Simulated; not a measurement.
Theory: DFT PBE, scalar-relativistic, plane waves, PAW. All cells share a 420 eV cutoff and Γ-centred k meshes spaced at most about 0.3 Å⁻¹ (2π included). No spin polarisation.

The zero of energy is the elements' standard structures at the same level (N₂ as a molecule); no fitted shifts are applied.

Temperature and zero-point effects are left out. Only the structures computed here compete, so a lower one can exist. Kohn–Sham gaps at this level usually fall short of measured ones.

A search for Al5BN6 gave 5 distinct relaxed structures. Coordination counts B or N atoms around Al (for each partner element, those within 1.25 times its shortest distance or 1.15 times the sum of covalent radii, where it is the nearest in units of that sum or under 1.3). Cells relaxed within their symmetry can be saddle points.

**Question.** What is the best candidate for Al5BN6?

**Answer.** The one with space group P-6m2 (No. 187), reached from: B/Al ordered on a cell of BN. It has a = 3.239 Å, c = 12.499 Å, 9.5 Å³/atom, a gap of 2.49 eV on the mesh. Al on a site of symmetry 3m has 4 N at 1.87–1.94 Å and 1 N at 2.16 Å; Al on a site of symmetry -6m2 is surrounded by 3 N at 1.87 Å and 2 N at 2.15 Å; B is surrounded by 5 N at 1.87–1.93 Å; around N on a site of symmetry -6m2 lie 3 B at 1.87 Å and 2 Al at 1.94 Å; 4 more sites not described. Its energy over the elements is −0.907 eV/atom. It lies below the elements, which doesn't yet make it stable against other compounds or structures. An observed structure of this formula, if there is one, may be missing.

```
Al B N
1.0
     3.23877    0.00000    0.00000
    -1.61939    2.80486    0.00000
     0.00000    0.00000   12.49924
Al B N
5 1 6
Direct
  0.33333 0.66667 0.84480
  0.33333 0.66667 0.15520
  0.33333 0.66667 0.50000
  0.66667 0.33333 0.32861
  0.66667 0.33333 0.67139
  0.66667 0.33333 0.00000
  0.33333 0.66667 0.00000
  0.33333 0.66667 0.32838
  0.33333 0.66667 0.67162
  0.66667 0.33333 0.84583
  0.66667 0.33333 0.15417
  0.66667 0.33333 0.50000
```

**Question.** How much higher is the P-3m1 structure with 7.9 Å³/atom and coordination Al 6 (reached from: Al and B ordered on rock salt sites)?

**Answer.** 100 meV/atom. Its gap on the mesh is 2.75 eV.

**Question.** How much higher is the P-6m2 structure with 18.4 Å³/atom and coordination Al 3 (reached from: B/Al ordered on a cell of BN)?

**Answer.** 285 meV/atom. Its gap on the mesh is 1.62 eV.
